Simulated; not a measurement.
**Equation of state of germanium, omega (AlB2-type)**

All numbers below come from an electronic-structure code, DFT, BLYP, plane waves (420 eV) with PAW, scalar-relativistic. (PAW data from PBE, frozen cores regenerated.)

The cell is scaled uniformly from the relaxed one, with fractional coordinates and shape fixed. Energies are extrapolated to zero smearing, pressures are those at the given smearing. Magnetic state: spin not included.

```csv
V (Å³/atom),E − E₀ (meV/atom),P (GPa)
19.001,55.3,7.90
19.864,22.2,4.65
20.728,4.8,2.04
21.592,0.0,-0.07
22.455,5.4,-1.77
23.319,19.1,-3.15
24.183,39.4,-4.27
```

(1) Fit a third-order Birch-Murnaghan equation.

## Answers

(1) V₀ = 21.53 Å³/atom, B₀ = 48 GPa, B₀′ = 4.3.

Cost: 6 timed runs behind this (BLYP equation of state; inputs of 3 atoms) took 6.9 to 11 s of wall time each (median 7.8 s), on 2 threads of Arm Neoverse N1. The hosts were shared, so the times are rough. The program was a development build.
